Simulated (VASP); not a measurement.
# Si: response to an epitaxial strain

Si, P6_3/mmc (no. 194), 4 atoms in the cell. PBE, relaxations at fixed in-plane lattice; PAW potentials Si (PBE set).

## Input

INCAR.step1:
```
SYSTEM = Si
  PREC = Accurate
  ENCUT = 450
  EDIFF = 1E-8
  ISMEAR = 0
  SIGMA = 0.05
  LREAL = .FALSE.
  LASPH = .TRUE.
  NELM = 100
  ALGO = Normal
  LWAVE = .FALSE.
  LCHARG = .FALSE.
  IBRION = 2
  NSW = 60
  ISIF = 3
  EDIFFG = -0.002
  POTIM = 0.5
  KPAR = 4
```

INCAR.step2, as INCAR.step1 but for:
```
- EDIFFG = -0.002
+ EDIFFG = -5E-4
+ LATTICE_CONSTRAINTS = .FALSE. .FALSE. .TRUE.
```

KPOINTS:
```
Automatic mesh
0
Gamma
  9 9 5
  0 0 0
```

POSCAR.step1:
```
Si
1.0
    3.8313174600      0.0000000000      0.0000000000
   -1.9156587300      3.3180182500      0.0000000000
    0.0000000000      0.0000000000      6.3326220000
Si
4
Direct
    0.6666666700      0.3333333300      0.9369905000
    0.3333333300      0.6666666700      0.4369905000
    0.6666666700      0.3333333300      0.5630095000
    0.3333333300      0.6666666700      0.0630095000
```

POSCAR.step2:
```
Si
1.0
    3.8504893330      0.0000000000      0.0000000000
   -1.9252446665      3.3346215791      0.0000000000
    0.0000000000      0.0000000000      6.3631741868
Si
4
Direct
    0.6666666700      0.3333333300      0.9370713952
    0.3333333300      0.6666666700      0.4370713952
    0.6666666700      0.3333333300      0.5629286048
    0.3333333300      0.6666666700      0.0629286048
```

POSCAR.step4:
```
Si
1.0
    3.8119844397      0.0000000000      0.0000000000
   -1.9059922198      3.3012753633      0.0000000000
    0.0000000000      0.0000000000      6.3631741868
Si
4
Direct
    0.6666666700      0.3333333300      0.9370713952
    0.3333333300      0.6666666700      0.4370713952
    0.6666666700      0.3333333300      0.5629286048
    0.3333333300      0.6666666700      0.0629286048
```

POSCAR.step6:
```
Si
1.0
    3.8312368863      0.0000000000      0.0000000000
   -1.9156184432      3.3179484712      0.0000000000
    0.0000000000      0.0000000000      6.3631741868
Si
4
Direct
    0.6666666700      0.3333333300      0.9370713952
    0.3333333300      0.6666666700      0.4370713952
    0.6666666700      0.3333333300      0.5629286048
    0.3333333300      0.6666666700      0.0629286048
```

POSCAR.step8:
```
Si
1.0
    3.8697417797      0.0000000000      0.0000000000
   -1.9348708898      3.3512946869      0.0000000000
    0.0000000000      0.0000000000      6.3631741868
Si
4
Direct
    0.6666666700      0.3333333300      0.9370713952
    0.3333333300      0.6666666700      0.4370713952
    0.6666666700      0.3333333300      0.5629286048
    0.3333333300      0.6666666700      0.0629286048
```

POSCAR.step10:
```
Si
1.0
    3.8889942263      0.0000000000      0.0000000000
   -1.9444971132      3.3679677948      0.0000000000
    0.0000000000      0.0000000000      6.3631741868
Si
4
Direct
    0.6666666700      0.3333333300      0.9370713952
    0.3333333300      0.6666666700      0.4370713952
    0.6666666700      0.3333333300      0.5629286048
    0.3333333300      0.6666666700      0.0629286048
```

Commands (each step's output is kept before the next begins):
```
cat potpaw_PBE.64/Si/POTCAR > POTCAR
cp INCAR.step1 INCAR
cp POSCAR.step1 POSCAR
mpirun -np 4 vasp_std > vasp.out
# POSCAR: the relaxed cell with a and b scaled by 1
cp INCAR.step2 INCAR
cp POSCAR.step2 POSCAR
mpirun -np 4 vasp_std > vasp.out
cp CONTCAR POSCAR
mpirun -np 4 vasp_std > vasp.out
# POSCAR: the relaxed cell with a and b scaled by 0.99
cp POSCAR.step4 POSCAR
mpirun -np 4 vasp_std > vasp.out
cp CONTCAR POSCAR
mpirun -np 4 vasp_std > vasp.out
# POSCAR: the relaxed cell with a and b scaled by 0.995
cp POSCAR.step6 POSCAR
mpirun -np 4 vasp_std > vasp.out
cp CONTCAR POSCAR
mpirun -np 4 vasp_std > vasp.out
# POSCAR: the relaxed cell with a and b scaled by 1.005
cp POSCAR.step8 POSCAR
mpirun -np 4 vasp_std > vasp.out
cp CONTCAR POSCAR
mpirun -np 4 vasp_std > vasp.out
# POSCAR: the relaxed cell with a and b scaled by 1.01
cp POSCAR.step10 POSCAR
mpirun -np 4 vasp_std > vasp.out
cp CONTCAR POSCAR
mpirun -np 4 vasp_std > vasp.out
```

## Result

- d ln c / d ln a, c relaxed at each in-plane lattice: -0.32
- Biaxial modulus (GPa): 220

Cells held at set in-plane strains, c relaxed:

| In-plane strain (%) | c (Å) | In-plane stress (GPa, compression positive) | Energy (meV/atom) | Gap on the mesh (eV) |
|---|---|---|---|---|
| -1.0 | 6.3848 | 2.27 | 2.9 | 0.49 |
| -0.5 | 6.3738 | 1.12 | 0.7 | 0.49 |
| 0.0 | 6.3632 | -0.00 | 0.0 | 0.49 |
| 0.5 | 6.3532 | -1.08 | 0.7 | 0.49 |
| 1.0 | 6.3435 | -2.12 | 2.7 | 0.48 |

VASP 6.6.1 took 159 s on 4 cores (Intel Xeon 6975P-C (Granite Rapids)), a shared host.
